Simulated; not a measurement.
# K2Se: response at fixed volumes, part 2 of 2

This session takes K2Se and sets out to find the volume at zero pressure and see how it responds at chosen volumes.

DFT PBEsol, scalar-relativistic, plane waves, PAW. The steps go on from the part before. This is a trial structure built by rule; it need not be a known or stable form of this composition.

## Step 6: Elastic constants at 1.000 V0

input.yaml

```yaml
crystal:
  lattice:
    - [0.0, 3.8073, 3.8073]
    - [3.8073, 0.0, 3.8073]
    - [3.8073, 3.8073, 0.0]
  atoms:
    - { symbol: Se, position: [0.0, 0.0, 0.0] }
    - { symbol: K, position: [0.25, 0.25, 0.25] }
    - { symbol: K, position: [0.75, 0.75, 0.75] }
basis:
  ecutwfc: 420
kpoints:
  mp_grid: { grid: [6, 6, 6] }
hamiltonian:
  xc: pbesol
scf:
  occupations: { method: fixed }
output:
  forces: true
  stress: true
  eigenvalues: true
elastic:
  mode: relaxed_ion
  stencil: two_point
```

The run is started by

```bash
$ dft run input.yaml --threads 1 --pin off --max-ram 1228MiB --backend cpu --events-out ev --progress --plain --runs-dir out
```

The program printed:

```text
Warning: RAYON_NUM_THREADS=1 ignored (pool sized by the plan → 1); use --threads N
Engine: dft, x86_64-unknown-linux-gnu
Pseudopotentials: kind: paw
Pseudopotential: Se, paw, valence charge 16, recommended cutoff 420 eV (normal), Se.paw
Pseudopotential: K, paw, valence charge 9, recommended cutoff 420 eV (normal), K.paw
Functional definition: PBEsol
  exchange = pbesol_x
  correlation = pbesol_c
Crystal: 3 atoms, lattice volume = 110.378 Å³
Basis set: ecut = 420 eV, 2109 PW (Γ), exchange–correlation on 80×80×80 points (8 copies of the dense FFT grid, shifted against one another)
Bands: 21, of which v1, the nominal top of the filled ones, is band 17 counted from 1 (16 counted from 0)
Symmetry: 48 space group operations
Space group: Fm-3m (ITA 225), of the structure as read, at distance tolerance 4.8e-5 Å
k-points: 16 of 216
Non-local potential: Se, projectors of the file, l = 0: 2, l = 1: 2, l = 2: 3, l = 3: 1
Non-local potential: K, projectors of the file, l = 0: 3, l = 1: 2, l = 2: 2
PAW form: soft (Blöchl's): semilocal exchange-correlation on the pseudo side does not see the compensation charge
PAW frozen core: Se, regenerated for the run's functional, and the local potential with it (the file was generated under x = pbe(κ = 0.804, μ = 0.2195149727645171), c = pbe(β = 0.06672455060314922))
PAW frozen core: K, regenerated for the run's functional, and the local potential with it (the file was generated under x = pbe(κ = 0.804, μ = 0.2195149727645171), c = pbe(β = 0.06672455060314922))
PAW one-centre angular grid: Se, 590 points (default); XC on 64 Gauss nodes
PAW one-centre angular grid: K, 110 points (default); XC on 64 Gauss nodes
Initial density: superposition of atomic densities (neutral atoms: chi_scale 0, normalization atom), corrected by the library's trained network
Initial wavefunctions: pseudopotential atomic-orbital guess
Functional: x = pbesol(κ = 0.804, μ = 0.12345679012345678), c = pbesol(β = 0.046)
SCF iter   1: F=—  HF=-8459.533679 eV  |F-HF|=—  |Δ(HF+E_count)|=         —  Δρ=1.99e-3  dr2=3.96e-3  ethr=1.77e-3  ⟨swp⟩=4.8  Hψ=1333  notcnv=0  defer=26
preconditioner: auto → none  [insulator: Δε(μ)=2.106 eV  Ē_g=13.797 eV  n_scr=14 (ndim 8)  ℏωp=15.8 eV  f_vac=0.187  ε∞_Penn≈2.3]
SCF iter   2: F=—  HF=-8459.531378 eV  |F-HF|=—  |Δ(HF+E_count)|=   2.30e-3  Δρ=7.48e-4  dr2=2.59e-4  ethr=1.16e-5  ⟨swp⟩=2.1  Hψ=685  notcnv=0  defer=29
SCF iter   3: F=—  HF=-8459.531429 eV  |F-HF|=—  |Δ(HF+E_count)|=   5.12e-5  Δρ=2.59e-4  dr2=4.32e-5  ethr=7.61e-7  ⟨swp⟩=3.0  Hψ=618  notcnv=0  defer=29
SCF iter   4: F=—  HF=-8459.531448 eV  |F-HF|=—  |Δ(HF+E_count)|=   1.93e-5  Δρ=7.74e-5  dr2=7.64e-6  ethr=1.27e-7  ⟨swp⟩=3.0  Hψ=545  notcnv=0  defer=25
SCF iter   5: F=—  HF=-8459.531449 eV  |F-HF|=—  |Δ(HF+E_count)|=   9.52e-7  Δρ=9.71e-6  dr2=1.30e-7  ethr=2.25e-8  ⟨swp⟩=3.0  Hψ=608  notcnv=0  defer=1
SCF iter   6: F=—  HF=-8459.531448 eV  |F-HF|=—  |Δ(HF+E_count)|=   7.89e-7  Δρ=3.97e-6  dr2=1.32e-8  ethr=3.83e-10  ⟨swp⟩=2.0  Hψ=388  notcnv=0
SCF iter   7: F=—  HF=-8459.531448 eV  |F-HF|=—  |Δ(HF+E_count)|=   5.40e-8  Δρ=2.93e-7  dr2=1.56e-10  ethr=3.89e-11  ⟨swp⟩=2.2  Hψ=525  notcnv=0
SCF iter   8: F=—  HF=-8459.531448 eV  |F-HF|=—  |Δ(HF+E_count)|=  6.18e-10  Δρ=6.57e-8  dr2=2.86e-12  ethr=4.60e-13 (applied; sched 1.00e-12)  ⟨swp⟩=2.0  Hψ=496  notcnv=0
SCF iter   9: F=-8459.531448 eV  HF=-8459.531448 eV  |F-HF|=0.00e0  |Δ(HF+E_count)|=  1.82e-12  Δρ=5.31e-9  dr2=2.38e-14  ethr=1.00e-12  ⟨swp⟩=5.3  Hψ=1866  notcnv=0
SCF 1 converged in 9 iterations: F = -8459.531448 eV  dr2 = 2.38e-14
Crystal: 3 atoms, lattice volume = 110.157 Å³
Symmetry: 16 space group operations
k-points: 30 of 216
Initial density: handed on by an earlier stage of this run
Initial wavefunctions: those handed on with the density
iter 1 solved again at ethr=5.73e-8 eV; its pass at ethr=3.10e-3 eV (dr2=1.95e-5 eV) is discarded
SCF iter   1: F=—  HF=-8459.531439 eV  |F-HF|=—  |Δ(HF+E_count)|=         —  Δρ=8.21e-5  dr2=9.98e-6  ethr=5.73e-8  ⟨swp⟩=2.2  Hψ=2995  notcnv=0  defer=53
preconditioner: auto → none  [insulator: Δε(μ)=2.107 eV  Ē_g=13.821 eV  n_scr=14 (ndim 8)  ℏωp=15.8 eV  f_vac=0.184  ε∞_Penn≈2.3]
SCF iter   2: F=—  HF=-8459.531437 eV  |F-HF|=—  |Δ(HF+E_count)|=   1.79e-6  Δρ=3.44e-5  dr2=1.84e-6  ethr=2.93e-8  ⟨swp⟩=2.7  Hψ=1036  notcnv=0  defer=27
SCF iter   3: F=—  HF=-8459.531438 eV  |F-HF|=—  |Δ(HF+E_count)|=   1.20e-6  Δρ=1.80e-5  dr2=3.46e-7  ethr=5.42e-9  ⟨swp⟩=2.1  Hψ=834  notcnv=0  defer=1
SCF iter   4: F=—  HF=-8459.531439 eV  |F-HF|=—  |Δ(HF+E_count)|=   3.69e-7  Δρ=2.87e-6  dr2=1.37e-8  ethr=1.02e-9  ⟨swp⟩=2.0  Hψ=749  notcnv=0  defer=1
SCF iter   5: F=—  HF=-8459.531439 eV  |F-HF|=—  |Δ(HF+E_count)|=   1.98e-8  Δρ=6.48e-7  dr2=4.74e-10  ethr=4.02e-11  ⟨swp⟩=2.0  Hψ=1140  notcnv=0  defer=1
SCF iter   6: F=—  HF=-8459.531439 eV  |F-HF|=—  |Δ(HF+E_count)|=   1.42e-9  Δρ=7.97e-8  dr2=8.86e-12  ethr=1.39e-12  ⟨swp⟩=2.0  Hψ=920  notcnv=0  defer=1
SCF iter   7: F=—  HF=-8459.531439 eV  |F-HF|=—  |Δ(HF+E_count)|=  2.55e-11  Δρ=2.03e-8  dr2=4.21e-13  ethr=2.61e-14 (applied; sched 1.00e-12)  ⟨swp⟩=2.1  Hψ=1039  notcnv=0  defer=1
SCF iter   8: F=-8459.531439 eV  HF=-8459.531439 eV  |F-HF|=0.00e0  |Δ(HF+E_count)|=  1.82e-12  Δρ=4.15e-9  dr2=1.90e-14  ethr=1.00e-12  ⟨swp⟩=4.1  Hψ=1963  notcnv=0
SCF 2 converged in 8 iterations: F = -8459.531439 eV  dr2 = 1.90e-14
Crystal: 3 atoms, lattice volume = 110.598 Å³
iter 1 solved again at ethr=5.64e-9 eV; its pass at ethr=3.10e-3 eV (dr2=1.92e-6 eV) is discarded
SCF iter   1: F=—  HF=-8459.530433 eV  |F-HF|=—  |Δ(HF+E_count)|=         —  Δρ=1.18e-4  dr2=1.91e-6  ethr=5.64e-9  ⟨swp⟩=1.9  Hψ=2493  notcnv=0  defer=32
preconditioner: auto → none  [insulator: Δε(μ)=2.109 eV  Ē_g=13.821 eV  n_scr=14 (ndim 8)  ℏωp=15.8 eV  f_vac=0.184  ε∞_Penn≈2.3]
SCF iter   2: F=—  HF=-8459.531158 eV  |F-HF|=—  |Δ(HF+E_count)|=   7.25e-4  Δρ=6.12e-5  dr2=9.75e-7  ethr=5.63e-9  ⟨swp⟩=2.5  Hψ=963  notcnv=0  defer=45
SCF iter   3: F=—  HF=-8459.531245 eV  |F-HF|=—  |Δ(HF+E_count)|=   8.75e-5  Δρ=4.65e-5  dr2=1.75e-7  ethr=2.87e-9  ⟨swp⟩=2.0  Hψ=752  notcnv=0  defer=47
SCF iter   4: F=—  HF=-8459.531361 eV  |F-HF|=—  |Δ(HF+E_count)|=   1.16e-4  Δρ=1.54e-5  dr2=5.62e-8  ethr=5.15e-10  ⟨swp⟩=2.5  Hψ=944  notcnv=0  defer=50
SCF iter   5: F=—  HF=-8459.531373 eV  |F-HF|=—  |Δ(HF+E_count)|=   1.17e-5  Δρ=1.27e-6  dr2=4.02e-9  ethr=1.65e-10  ⟨swp⟩=2.0  Hψ=875  notcnv=0  defer=53
SCF iter   6: F=—  HF=-8459.531373 eV  |F-HF|=—  |Δ(HF+E_count)|=   2.93e-8  Δρ=4.75e-7  dr2=9.19e-10  ethr=1.18e-11  ⟨swp⟩=2.1  Hψ=1128  notcnv=0  defer=53
SCF iter   7: F=—  HF=-8459.531373 eV  |F-HF|=—  |Δ(HF+E_count)|=  9.44e-10  Δρ=1.66e-7  dr2=1.14e-10  ethr=2.70e-12  ⟨swp⟩=2.0  Hψ=726  notcnv=0  defer=53
SCF iter   8: F=—  HF=-8459.531373 eV  |F-HF|=—  |Δ(HF+E_count)|=  1.35e-10  Δρ=2.85e-8  dr2=3.32e-12  ethr=3.36e-13 (applied; sched 1.00e-12)  ⟨swp⟩=2.0  Hψ=748  notcnv=0  defer=53
SCF iter   9: F=—  HF=-8459.531373 eV  |F-HF|=—  |Δ(HF+E_count)|=  1.82e-12  Δρ=8.64e-9  dr2=2.94e-13  ethr=9.77e-15 (applied; sched 1.00e-12)  ⟨swp⟩=2.0  Hψ=723  notcnv=0  defer=53
SCF iter  10: F=-8459.531373 eV  HF=-8459.531373 eV  |F-HF|=0.00e0  |Δ(HF+E_count)|=    0.00e0  Δρ=5.69e-10  dr2=2.10e-16  ethr=1.00e-12  ⟨swp⟩=4.0  Hψ=1794  notcnv=0
SCF 3 converged in 10 iterations: F = -8459.531373 eV  dr2 = 2.10e-16
Symmetry: 8 space group operations
k-points: 46 of 216
Initial wavefunctions: pseudopotential atomic-orbital guess (no wavefunctions were taken with the density)
iter 1 solved again at ethr=3.48e-6 eV; its pass at ethr=3.10e-3 eV (dr2=1.18e-3 eV) is discarded
SCF iter   1: F=—  HF=-8459.531465 eV  |F-HF|=—  |Δ(HF+E_count)|=         —  Δρ=1.51e-3  dr2=1.17e-3  ethr=3.48e-6  ⟨swp⟩=2.2  Hψ=5843  notcnv=0  defer=85
preconditioner: auto → none  [insulator: Δε(μ)=2.101 eV  Ē_g=13.821 eV  n_scr=14 (ndim 8)  ℏωp=15.8 eV  f_vac=0.184  ε∞_Penn≈2.3]
SCF iter   2: F=—  HF=-8459.531378 eV  |F-HF|=—  |Δ(HF+E_count)|=   8.69e-5  Δρ=6.17e-4  dr2=1.52e-4  ethr=3.43e-6  ⟨swp⟩=2.0  Hψ=1239  notcnv=0  defer=85
SCF iter   3: F=—  HF=-8459.531429 eV  |F-HF|=—  |Δ(HF+E_count)|=   5.07e-5  Δρ=8.75e-5  dr2=3.53e-6  ethr=4.48e-7  ⟨swp⟩=3.0  Hψ=1772  notcnv=0  defer=61
SCF iter   4: F=—  HF=-8459.531432 eV  |F-HF|=—  |Δ(HF+E_count)|=   3.33e-6  Δρ=2.83e-5  dr2=3.44e-7  ethr=1.04e-8  ⟨swp⟩=2.0  Hψ=1426  notcnv=0
SCF iter   5: F=—  HF=-8459.531433 eV  |F-HF|=—  |Δ(HF+E_count)|=   7.21e-7  Δρ=1.01e-5  dr2=1.23e-7  ethr=1.01e-9  ⟨swp⟩=2.0  Hψ=1729  notcnv=0
SCF iter   6: F=—  HF=-8459.531433 eV  |F-HF|=—  |Δ(HF+E_count)|=   1.74e-8  Δρ=1.96e-6  dr2=1.84e-9  ethr=3.61e-10  ⟨swp⟩=3.0  Hψ=1748  notcnv=0
SCF iter   7: F=—  HF=-8459.531433 eV  |F-HF|=—  |Δ(HF+E_count)|=   5.32e-9  Δρ=2.10e-7  dr2=4.05e-11  ethr=5.41e-12  ⟨swp⟩=2.0  Hψ=1748  notcnv=0
SCF iter   8: F=—  HF=-8459.531433 eV  |F-HF|=—  |Δ(HF+E_count)|=  1.09e-11  Δρ=5.01e-8  dr2=1.52e-12  ethr=1.19e-13 (applied; sched 1.00e-12)  ⟨swp⟩=2.0  Hψ=1748  notcnv=0
SCF iter   9: F=—  HF=-8459.531433 eV  |F-HF|=—  |Δ(HF+E_count)|=  1.82e-12  Δρ=1.03e-8  dr2=1.24e-13  ethr=1.00e-12  ⟨swp⟩=4.5  Hψ=3268  notcnv=0
SCF iter  10: F=-8459.531433 eV  HF=-8459.531433 eV  |F-HF|=1.82e-12  |Δ(HF+E_count)|=  1.82e-12  Δρ=3.26e-9  dr2=1.25e-14  ethr=1.00e-12  ⟨swp⟩=4.0  Hψ=2796  notcnv=0
SCF 4 converged in 10 iterations: F = -8459.531433 eV  dr2 = 1.25e-14
relax step   1: F+E_penalty+E_count = -8459.53143311 eV  Δ(F+E_penalty+E_count) = +0.000e0 eV  max|allowed force component| = 2.819e-3 eV/Å  Δτ_max = 0.0000 Å  (10 SCF iters, accepted)
[... 10 lines left out ...]
relax step   2: F+E_penalty+E_count = -8459.53143592 eV  Δ(F+E_penalty+E_count) = -2.809e-6 eV  max|allowed force component| = 1.456e-3 eV/Å  Δτ_max = 0.0007 Å  (7 SCF iters, accepted)
[... 9 lines left out ...]
relax step   3: F+E_penalty+E_count = -8459.53143694 eV  Δ(F+E_penalty+E_count) = -1.020e-6 eV  max|allowed force component| = 5.314e-5 eV/Å  Δτ_max = 0.0007 Å  (8 SCF iters, accepted)
[... 6 lines left out ...]
relax step   4: F+E_penalty+E_count = -8459.53143694 eV  Δ(F+E_penalty+E_count) = -1.362e-9 eV  max|allowed force component| = 6.327e-8 eV/Å  Δτ_max = 0.0000 Å  (5 SCF iters, accepted)
[... 19 lines left out ...]
relax step   1: F+E_penalty+E_count = -8459.53143311 eV  Δ(F+E_penalty+E_count) = +0.000e0 eV  max|allowed force component| = 2.819e-3 eV/Å  Δτ_max = 0.0000 Å  (10 SCF iters, accepted)
[... 9 lines left out ...]
relax step   2: F+E_penalty+E_count = -8459.53143694 eV  Δ(F+E_penalty+E_count) = -3.830e-6 eV  max|allowed force component| = 3.312e-6 eV/Å  Δτ_max = 0.0014 Å  (7 SCF iters, accepted)
iter 1 solved again at ethr=1.00e-12 eV; its pass at ethr=3.10e-3 eV (dr2=2.28e-12 eV) is discarded
SCF iter   1: F=—  HF=-8459.531437 eV  |F-HF|=—  |Δ(HF+E_count)|=         —  Δρ=5.59e-8  dr2=2.00e-12  ethr=1.00e-12  ⟨swp⟩=1.0  Hψ=3768  notcnv=0  defer=1
SCF iter   2: F=—  HF=-8459.531437 eV  |F-HF|=—  |Δ(HF+E_count)|=   2.37e-7  Δρ=4.02e-8  dr2=2.18e-12  ethr=5.87e-15 (applied; sched 1.00e-12)  ⟨swp⟩=4.0  Hψ=2208  notcnv=0  defer=1
SCF iter   3: F=—  HF=-8459.531437 eV  |F-HF|=—  |Δ(HF+E_count)|=    0.00e0  Δρ=2.18e-8  dr2=3.41e-13  ethr=6.42e-15 (applied; sched 1.00e-12)  ⟨swp⟩=2.0  Hψ=1116  notcnv=0  defer=1
SCF iter   4: F=—  HF=-8459.531437 eV  |F-HF|=—  |Δ(HF+E_count)|=    0.00e0  Δρ=1.46e-8  dr2=1.26e-13  ethr=1.00e-15 (applied; sched 1.00e-12)  ⟨swp⟩=1.2  Hψ=975  notcnv=0  defer=1
SCF iter   5: F=-8459.531437 eV  HF=-8459.531437 eV  |F-HF|=1.82e-12  |Δ(HF+E_count)|=  1.82e-12  Δρ=7.66e-9  dr2=3.35e-14  ethr=1.00e-12  ⟨swp⟩=3.2  Hψ=2578  notcnv=0
SCF 11 converged in 5 iterations: F = -8459.531437 eV  dr2 = 3.35e-14
SCF converged after 9 iterations
Free energy (F): -8459.531448 eV
Harris-Foulkes:  -8459.531448 eV  (|F-HF|=0.00e0)
Internal energy: -8459.531448 eV  (E = F + TS)
E sigma→0 (E₀):  -8459.531448 eV
Fermi energy:    2.867183 eV
--- Per-component energies (eV) ---
  E_band       = -641.224740
  E_kinetic    = 627.431745
  E_local      = -4252.837495  (includes V_loc(G=0)·N_el)
  E_nonlocal   = -565.787981
  E_hartree    = 1908.601782
  E_xc         = -371.059890
  E_vxc        = -426.486976  (∫ρ·V_xc dr)
  E_paw        = -3391.349142  (= ΣΔE_a)
  E_vpaw       = 159.252968  (= ΣTr[D̂ρ^β])
  E_aug_tail   = -0.000571  (compensation charges beyond the density's cutoff)
  E_ewald      = -2415.754117
  E_core_change = 1.224221  (= ΣΔE_core)
  E_smearing   = -0.000000  (= −TS)
  E_closure    = 0.000000  (closes the sum)
  Σ components = -8459.531448   (vs F -8459.531448, Δ=0.00e0)
--- Forces (eV/Å), atoms counted from 1 ---
  atom   1  Se    -0.00000000     0.00000000     0.00000000
  atom   2  K     -0.00000000    -0.00000000     0.00000000
  atom   3  K      0.00000000    -0.00000000     0.00000000
  max |Σ_I F_I| component: 3.24e-17 eV/Å
--- Stress (GPa, compression-positive) ---
       -0.023865       0.000000      -0.000000
        0.000000      -0.023865       0.000000
       -0.000000       0.000000      -0.023865
  P = ⅓ Tr σ = -0.0239 GPa (-0.239 kbar)
--- Band table (eV; the first three rows and the last of 16) ---
  k-point 0: bands = ["-42.0168", "-42.0168", "-42.0168", "-42.0150", "-42.0150", "-26.2395", "-26.1776", "-9.8927", "-9.8927", "-9.8927", "-9.6971", "-9.6971", "-9.6971", "-7.1862", "2.7103", "2.7103", "2.7103", "4.9745", "8.1550", "8.1550", "10.2521"]
  k-point 1: bands = ["-42.0168", "-42.0168", "-42.0168", "-42.0150", "-42.0150", "-26.2352", "-26.1815", "-9.8884", "-9.8812", "-9.8812", "-9.7361", "-9.7118", "-9.7118", "-7.1359", "2.4931", "2.7388", "2.7388", "5.5514", "8.1747", "8.1747", "9.6108"]
  k-point 2: bands = ["-42.0168", "-42.0168", "-42.0168", "-42.0150", "-42.0150", "-26.2235", "-26.1925", "-9.8901", "-9.8488", "-9.8488", "-9.7990", "-9.7506", "-9.7506", "-7.0416", "2.2482", "2.7958", "2.7958", "6.5871", "8.2879", "8.2879", "8.4914"]
  k-point 15: bands = ["-42.0168", "-42.0168", "-42.0168", "-42.0150", "-42.0150", "-26.2126", "-26.2023", "-10.0671", "-9.9593", "-9.8766", "-9.7376", "-9.6599", "-9.6471", "-6.9516", "2.2542", "2.6520", "2.8510", "6.3339", "8.0950", "8.8056", "9.3945"]
--- Elastic constants: 2 strain directions × 2 members + reference (group order 48) ---
  dense FFT box of the reference and of every strained cell: 40×40×40
  strains applied: 11, 23; error gains: componentwise 1.00 (the most a stress slope's error grows in a printed constant), spectral 1.73 (1 for all six strains in a standard setting)
  C = ∂σ_k/∂η_j (tension-positive GPa; Voigt order 11 22 33 23 13 12):
        30.674     10.596     10.596     -0.000      0.000      0.000
        10.596     30.674     10.596      0.000     -0.000     -0.000
        10.596     10.596     30.674      0.000     -0.000     -0.000
         0.000     -0.000     -0.000      7.991     -0.000     -0.000
        -0.000      0.000      0.000      0.000      7.991      0.000
        -0.000      0.000     -0.000      0.000      0.000      7.991
  reference stress σ⁰ (GPa):      0.024      0.024      0.024     -0.000      0.000     -0.000
  C* (energy form; C + prestress term) asymmetry max|C*_kj − C*_jk| = 3.553e-15 GPa — a small one proves nothing (zero by symmetry where the batch's group is 432, −43m or m−3m); a large one is finite-difference/SCF noise where every solve meets its electron count
  moduli (Voigt/Reuss/Hill, GPa): K = 17.29/17.29/17.29   G = 8.81/8.70/8.76   E = 22.47   ν = 0.283
  mechanically stable: yes (min eigenvalue of sym C = 7.99 GPa)
  strain η (Voigt 11):  stress-route row diagonal C_11 = 30.67 GPa, energy-path curvature d²(F+E_count+ΔE)/dδ²/Ω₀ = 30.78 GPa
         δ    σ_11 (GPa)             F (eV)   n_scf  n_hpsi   n_pw
    -2.000e-3      -0.0376       -8459.5314387       8   11332   2174   relax 0 steps, max|allowed force component| 5.55e-17 eV/Å
     2.000e-3       0.0851       -8459.5313726      10   11792   2192   relax 0 steps, max|allowed force component| 5.55e-17 eV/Å
  strain η (Voigt 23):  stress-route row diagonal C_44 = 7.99 GPa, energy-path curvature d²(F+E_count+ΔE)/dδ²/Ω₀ = 8.10 GPa
         δ    σ_23 (GPa)             F (eV)   n_scf  n_hpsi   n_pw
    -2.000e-3      -0.0160       -8459.5314369       5   11895   2178   relax 4 steps, max|allowed force component| 6.33e-8 eV/Å
     2.000e-3       0.0160       -8459.5314369       5   11637   2178   relax 2 steps, max|allowed force component| 3.31e-6 eV/Å
```

It took 45 s on 1 thread of an x86-64 CPU, shared host; peak memory 0.58 GiB.

What follows for a polycrystal (Hill averages; density 2.364 g/cm³):

| quantity | value |
| --- | --- |
| bulk modulus B | 17.3 GPa |
| shear modulus G | 8.8 GPa |
| B/G | 1.97 |
| universal anisotropy index | 0.06 |
| sound speeds v_l, v_t | 3500, 1924 m/s |
| Debye temperature Θ | 192 K |

Young's modulus by Cartesian direction:

```csv
direction,E (GPa)
"(1, 0, 0)",25
"(0, 1, 0)",25
"(0, 0, 1)",25
"(1, 1, 0)",22
"(1, 0, 1)",22
"(0, 1, 1)",22
"(1, 1, 1)",21
```

## Step 7: Results

This closing draws on all 2 parts.

| quantity | value |
| --- | --- |
| reference volume V0, last point of the coarse search | 36.79 Å³/atom at 0.0 GPa |
| pressure, gap at 1.000 V0 | 0.0 GPa, 2.11 eV |
| C11, C12, C44 (relaxed-ion) | 31, 11, 8 GPa |
| B, G, E (Hill) (relaxed-ion) | 17, 9, 22 GPa |
| Poisson ratio (relaxed-ion) | 0.28 |
| Debye temperature | 192 K |

The tensor is positive definite (least eigenvalue 8 GPa), so the crystal resists every homogeneous strain. By Pugh's rule of thumb B/G = 1.97 (over 1.75) points to a ductile solid (a rule drawn from metals; insulators like this are brittle in practice); Young's modulus ranges from about 21 to 25 GPa with direction.

The gaps are Kohn-Sham values of a semilocal functional, not quasiparticle or optical gaps. Such gaps usually fall short of the measured ones.
